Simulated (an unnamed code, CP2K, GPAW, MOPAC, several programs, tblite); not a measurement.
**What each method gives for ZnSnP2 (ordering on zincblende)**

ZnSnP2 as one 4-atom ordering (P-4m2) on the zincblende lattice, relaxed with r2SCAN in the unnamed code, was computed with several methods. The symmetry is P-4m2 (No. 115, tetragonal); conventional cell a = 4.005 Å, c = 5.630 Å, 22.58 Å³ an atom. Zn is surrounded by 4 P at 2.38 Å; P is surrounded by 2 Zn at 2.38 Å and 2 Sn at 2.52 Å; Sn is surrounded by 4 P at 2.52 Å. Computed, not measured; no magnetism was allowed, and whether the structure is a known phase isn't checked.

```
Zn P Sn
1.0
     4.00522    0.00000    0.00000
     0.00000    4.00522    0.00000
     0.00000    0.00000    5.62997
Zn P Sn
1 2 1
Direct
  0.00000 0.00000 0.00000
  0.00000 0.50000 0.22692
  0.50000 0.00000 0.77308
  0.50000 0.50000 0.50000
```

Gaps and times are for a single point on this cell; volume and bulk modulus come from each method's own relaxation or energy curve at fixed shape, which is too stiff where a cell has free coordinates or axes. Times are rough, from shared hosts (Arm Neoverse V2), and each method has its own mesh and cell size. A dagger marks a closed or tiny gap in a crystal that DFT finds insulating: a failure of the method or a wrong SCF state. A double dagger marks a value from a curve with shape and coordinates held. PM6 (MOPAC), PM7 (MOPAC), GFN1-xTB (tblite), GFN2-xTB (tblite) treat a cluster of cells at its zone centre, which samples few k points: where these miss a band edge, the gap comes out too large for that reason alone. Gaps from k meshes are read at a limited set of points (mesh, symmetry points, PBE's band edges), so each method's own least gap may be somewhat smaller. xTB and the PM methods were fitted mostly to molecules, and can miss a solid's gap by electronvolts. Minimal bases can be far off for gaps. GLLB-SC's gap includes the derivative discontinuity. d marks a direct gap, i an indirect one (no mark: not told apart), a dash a value that wasn't computed or didn't pass its checks.

| method | kind | gap (eV) | own volume (Å³/atom) | bulk modulus (GPa) | atoms computed | processor time |
| --- | --- | --- | --- | --- | --- | --- |
| light PBE (260 eV and a coarse mesh) | light plane-wave | 0.52 i | – | – | 4 | 1.2 s |
| GFN1-xTB (tblite) | tight binding | 0.08† | – | – | 72 | – |
| PM7 (MOPAC) | semi-empirical | 5.63 | – | – | 72 | – |
| PBE/SZV (CP2K) | small basis | 0.89 d | 24.50‡ | 65‡ | 4 | – |
| PM6 (MOPAC) | semi-empirical | 5.19 | – | – | 72 | – |
| GFN2-xTB (tblite) | tight binding | 0.05† | – | – | 72 | – |
| PBE | semilocal | 0.56 i | 23.21 | 67‡ | 4 | 8.2 s |
| PBE/single zeta (GPAW) | small basis | 0.47 d | – | – | 4 | – |
| PBE/DZVP (CP2K) | small basis | 0.57 i | 23.49‡ | 65‡ | 4 | – |
| r2SCAN | semilocal | 0.86 i | 22.58 | 76‡ | 4 | 19 s |
| GLLB-SC (GPAW) | model potential | 1.24 | – | – | 4 | – |

Against r2SCAN (0.86 eV) and with closed or daggered gaps left aside, the nearest gap at the points sampled is that of PBE/SZV (CP2K) (+0.03 eV) and the farthest that of PM7 (MOPAC) (+4.77 eV). r2SCAN is only a yardstick of convenience: semilocal gaps usually lie below measured ones, which GLLB-SC and hybrids aim to mend.

Volumes against r2SCAN's: PBE +2.8 %.

No spin-orbit coupling is included; it can move band edges with weight on the heavy atoms by tenths of an eV.
